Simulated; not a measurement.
The calculation used an electronic-structure code, DFT PBE, scalar-relativistic, plane waves, PAW. All cells share a 420 eV cutoff and Γ-centred k meshes spaced at most about 0.3 Å⁻¹ (about 0.25 or finer for metals, 2π included). No spin polarisation.

These are static total energies at zero pressure.

Task: Which of these relaxed structures of Sc2GaN3 is the lowest in energy?
A.

```cif
data_structure
_symmetry_space_group_name_H-M 'P6_3mc'
_symmetry_Int_Tables_number 186
_cell_length_a 3.4575
_cell_length_b 3.4575
_cell_length_c 15.7068
_cell_angle_alpha 90.000
_cell_angle_beta 90.000
_cell_angle_gamma 120.000
_cell_volume 162.61
loop_
_atom_site_label
_atom_site_type_symbol
_atom_site_symmetry_multiplicity
_atom_site_Wyckoff_symbol
_atom_site_fract_x
_atom_site_fract_y
_atom_site_fract_z
_atom_site_occupancy
Sc1 Sc 2 b 0.33333 0.66667 0.33071 1
Sc2 Sc 2 b 0.33333 0.66667 0.65778 1
Ga1 Ga 2 b 0.33333 0.66667 0.00025 1
N1 N 2 b 0.33333 0.66667 0.12552 1
N2 N 2 b 0.33333 0.66667 0.46788 1
N3 N 2 b 0.33333 0.66667 0.79285 1
```

B.

```cif
data_structure
_symmetry_space_group_name_H-M 'P6/mmm'
_symmetry_Int_Tables_number 191
_cell_length_a 5.4743
_cell_length_b 5.4743
_cell_length_c 3.0265
_cell_angle_alpha 90.000
_cell_angle_beta 90.000
_cell_angle_gamma 120.000
_cell_volume 78.55
loop_
_atom_site_label
_atom_site_type_symbol
_atom_site_symmetry_multiplicity
_atom_site_Wyckoff_symbol
_atom_site_fract_x
_atom_site_fract_y
_atom_site_fract_z
_atom_site_occupancy
Sc1 Sc 2 c 0.33333 0.66667 0.00000 1
Ga1 Ga 1 b 0.00000 0.00000 0.50000 1
N1 N 3 g 0.50000 0.00000 0.50000 1
```

C.

```cif
data_structure
_symmetry_space_group_name_H-M 'I-4m2'
_symmetry_Int_Tables_number 119
_cell_length_a 3.3785
_cell_length_b 3.3785
_cell_length_c 14.3434
_cell_angle_alpha 90.000
_cell_angle_beta 90.000
_cell_angle_gamma 90.000
_cell_volume 163.72
loop_
_atom_site_label
_atom_site_type_symbol
_atom_site_symmetry_multiplicity
_atom_site_Wyckoff_symbol
_atom_site_fract_x
_atom_site_fract_y
_atom_site_fract_z
_atom_site_occupancy
Sc1 Sc 4 e 0.50000 0.50000 0.16281 1
Ga1 Ga 2 a 0.00000 0.00000 0.00000 1
N1 N 2 d 0.50000 0.00000 0.25000 1
N2 N 4 f 0.00000 0.50000 0.42344 1
```

Result: A. The next of these, C, lies 49 meV/atom higher. Forms: A P6_3mc; C I-4m2; B P6/mmm. Counting N atoms around Ga and Sc (those within 1.25 times the shortest such distance or 1.15 times the sum of covalent radii, 1.27 where that leaves under three; the shortest distance is added where it exceeds 1.18 times the sum of covalent radii): A has Sc 4, Ga 4; C has Sc 4, Ga 4; B has Sc 6, Ga 6 from 2.7 Å. All come from invented guesses. The lowest form computed isn't among them: it has Sc and Ga ordered on rock salt sites, space group P-3m1 (No. 164), 10.9 Å³/atom and lies 24 meV/atom below the best shown.

Cells relaxed within their symmetry can be saddle points. Some candidate types were left out of the draw beforehand, so a known form may be missing.
